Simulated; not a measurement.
An ordered 6-atom cell of AlB2Sb3 on the zincblende lattice (I-4m2), relaxed with r2SCAN. It is tetragonal, I-4m2 (No. 119); a = 3.901 Å, c = 17.043 Å in the conventional setting, 21.61 Å³ an atom. Around B lie 4 Sb at 2.33 Å; around Sb lie 4 B at 2.33 Å; around Sb lie 2 B at 2.33 Å and 2 Al at 2.60 Å; around Al lie 4 Sb at 2.60 Å.

```cif
data_structure
_symmetry_space_group_name_H-M 'P 1'
_symmetry_Int_Tables_number 1
_cell_length_a 8.9569
_cell_length_b 8.9569
_cell_length_c 8.9569
_cell_angle_alpha 154.847
_cell_angle_beta 154.847
_cell_angle_gamma 35.870
_cell_volume 129.66
loop_
_atom_site_label
_atom_site_type_symbol
_atom_site_fract_x
_atom_site_fract_y
_atom_site_fract_z
_atom_site_occupancy
B1 B 0.82431 0.82431 0.00000 1
Sb1 Sb 0.25000 0.75000 0.50000 1
B2 B 0.17569 0.17569 0.00000 1
Sb2 Sb 0.60052 0.10052 0.50000 1
Al1 Al 0.50000 0.50000 0.00000 1
Sb3 Sb 0.89948 0.39948 0.50000 1
```

4 runs of the program on this cell differ in the functional (and in the settings that go with it). Levels are in eV from each run's valence top; v1 is the last filled band, c1 the first empty one.

Run A, mean stress +1.2 GPa (compression positive):

| point | v4 | v3 | v2 | v1 | c1 | c2 |
| --- | --- | --- | --- | --- | --- | --- |
| Γ | -2.54 | -0.56 | 0.00 | 0.00 | 0.28 | 0.42 |
| X | -4.24 | -4.08 | -3.49 | -3.44 | 0.45 | 0.68 |
| P | -4.02 | -3.96 | -3.57 | -3.55 | 0.88 | 1.05 |
| N | -2.40 | -2.30 | -1.86 | -0.61 | 0.58 | 1.52 |
| M | -2.16 | -2.16 | -0.67 | -0.67 | 0.39 | 0.54 |
| S | -2.40 | -2.27 | -2.25 | -0.60 | 0.81 | 1.12 |

Run B, mean stress -0.9 GPa (compression positive):

| point | v4 | v3 | v2 | v1 | c1 | c2 |
| --- | --- | --- | --- | --- | --- | --- |
| Γ | -2.75 | -0.54 | 0.00 | 0.00 | 0.84 | 0.90 |
| X | -4.61 | -4.42 | -3.79 | -3.76 | 0.94 | 1.22 |
| P | -4.36 | -4.30 | -3.90 | -3.85 | 1.42 | 1.61 |
| N | -2.59 | -2.45 | -2.00 | -0.69 | 1.20 | 2.22 |
| M | -2.30 | -2.30 | -0.71 | -0.71 | 0.89 | 1.11 |
| S | -2.56 | -2.42 | -2.40 | -0.68 | 1.43 | 1.78 |

Run C, mean stress 0.0 GPa (compression positive):

| point | v4 | v3 | v2 | v1 | c1 | c2 |
| --- | --- | --- | --- | --- | --- | --- |
| Γ | -2.67 | -0.57 | 0.00 | 0.00 | 0.43 | 0.56 |
| X | -4.43 | -4.28 | -3.68 | -3.63 | 0.62 | 0.89 |
| P | -4.20 | -4.15 | -3.77 | -3.74 | 1.11 | 1.24 |
| N | -2.51 | -2.40 | -1.96 | -0.68 | 0.79 | 1.74 |
| M | -2.26 | -2.26 | -0.72 | -0.72 | 0.54 | 0.73 |
| S | -2.52 | -2.36 | -2.35 | -0.67 | 1.01 | 1.35 |

Run D, mean stress -1.1 GPa (compression positive):

| point | v4 | v3 | v2 | v1 | c1 | c2 |
| --- | --- | --- | --- | --- | --- | --- |
| Γ | -2.80 | -0.52 | 0.00 | 0.00 | 1.47 | 1.53 |
| X | -4.70 | -4.50 | -3.84 | -3.82 | 1.58 | 1.86 |
| P | -4.43 | -4.37 | -3.96 | -3.91 | 2.06 | 2.26 |
| N | -2.64 | -2.48 | -2.02 | -0.71 | 1.83 | 2.88 |
| M | -2.34 | -2.34 | -0.73 | -0.73 | 1.53 | 1.75 |
| S | -2.60 | -2.46 | -2.44 | -0.70 | 2.07 | 2.42 |

Question: Match the runs to PBE, r2SCAN, HSE06, PBE0.

Answer: A is PBE, B is HSE06, C is r2SCAN, D is PBE0. In order of the gap: PBE 0.28, r2SCAN 0.43, HSE06 0.84, PBE0 1.47 eV. The stress vanishes for r2SCAN, which relaxed the cell.

Note: simulated data, non-magnetic, for a generated structure that need not be the stable one.

Spin-orbit coupling is left out, which matters wherever the heavy atoms make up the band edges.

The stress of a hybrid is loosely converged in these runs.

Wall-clock times with 6 atoms in the input: PBE band structure, 15 s; r2SCAN single point, 26 s; PBE relaxation, 44 s; r2SCAN relaxation, 58 s; PBE0 single point, 9 min; HSE06 single point, 11 min. They ran on 4 threads of Intel Xeon Platinum 8259CL (Skylake/Cascade Lake). Launch command: `dft run input.yaml --threads 4 --pin off --max-ram 6451MiB --backend cpu --events-out ev --progress --plain --runs-dir out`. Each time covers all that its run computed. The hosts were shared, and the program was a development build.
